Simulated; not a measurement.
# Na3P: a single-point run

Wanted: a converged single-point run for Na3P, and a check of what comes out. The structure is shown as the input types it. The cell is built on a prototype (BiF3 type) and needn't be the phase found in nature.

Computed with an electronic-structure code (density functional or hybrid calculation with the settings of its input, plane waves (as first typed), unless a step's input says otherwise).

**1. The starting structure**

It takes space group Fm-3m (No. 225, cubic). Conventional cell: a = 6.916 Å, b = 6.916 Å, c = 6.916 Å, α = 90.00°, β = 90.00°, γ = 90.00°. Around Na (site symmetry -43m) lie 4 Na at 2.99 Å and 4 P at 2.99 Å. Na (site symmetry m-3m) is surrounded by 8 Na at 2.99 Å. P (site symmetry m-3m) is surrounded by 8 Na at 2.99 Å.

As a file:

```cif
data_structure
_symmetry_space_group_name_H-M 'Fm-3m'
_symmetry_Int_Tables_number 225
_cell_length_a 6.9162
_cell_length_b 6.9162
_cell_length_c 6.9162
_cell_angle_alpha 90.000
_cell_angle_beta 90.000
_cell_angle_gamma 90.000
_cell_volume 330.83
loop_
_atom_site_label
_atom_site_type_symbol
_atom_site_symmetry_multiplicity
_atom_site_Wyckoff_symbol
_atom_site_fract_x
_atom_site_fract_y
_atom_site_fract_z
_atom_site_occupancy
Na1 Na 8 c 0.25000 0.75000 0.75000 1
Na2 Na 4 b 0.50000 0.00000 0.00000 1
P1 P 4 a 0.00000 0.00000 0.00000 1
```

**2. The calculation**

input.yaml

```yaml
crystal:
  lattice:
    - [0.0, 3.4581219356, 3.4581219356]
    - [3.4581219356, 0.0, 3.4581219356]
    - [3.4581219356, 3.4581219356, 0.0]
  atoms:
    - { symbol: Na, position: [0.25, 0.25, 0.25] }
    - { symbol: Na, position: [0.75, 0.75, 0.75] }
    - { symbol: Na, position: [0.5, 0.5, 0.5] }
    - { symbol: P, position: [0.0, 0.0, 0.0] }
kpoints:
  mp_grid: { grid: [4, 4, 4] }
hamiltonian:
  xc: pbesol
scf:
  occupations: { method: fixed }
  n_extra_bands: 5
  max_iter: 3
output:
  forces: true
  stress: true
  eigenvalues: true
```

Run with:

```
dft run input.yaml --threads 4 --pin off --max-ram 3686MiB --backend cpu --events-out ev --progress --plain --runs-dir out
```

**Question.** How will this run end, and is anything wrong with its input?

No self-consistency after 3 cycles. The density residual dr2 fell from 0.0051 to 3.5e-5 eV (threshold 1.0e-7) and was still falling. Its numbers are not properties of the system.

In the input, scf.max_iter is 3. The run was allowed too few self-consistency cycles to reach its threshold.

What to do: delete scf.max_iter (the default then holds).

Timing: the run behind this (4 atoms in its input, 3 SCF iterations) lasted 0.27 s of wall time on 4 threads (processor not recorded). The program was a development build.
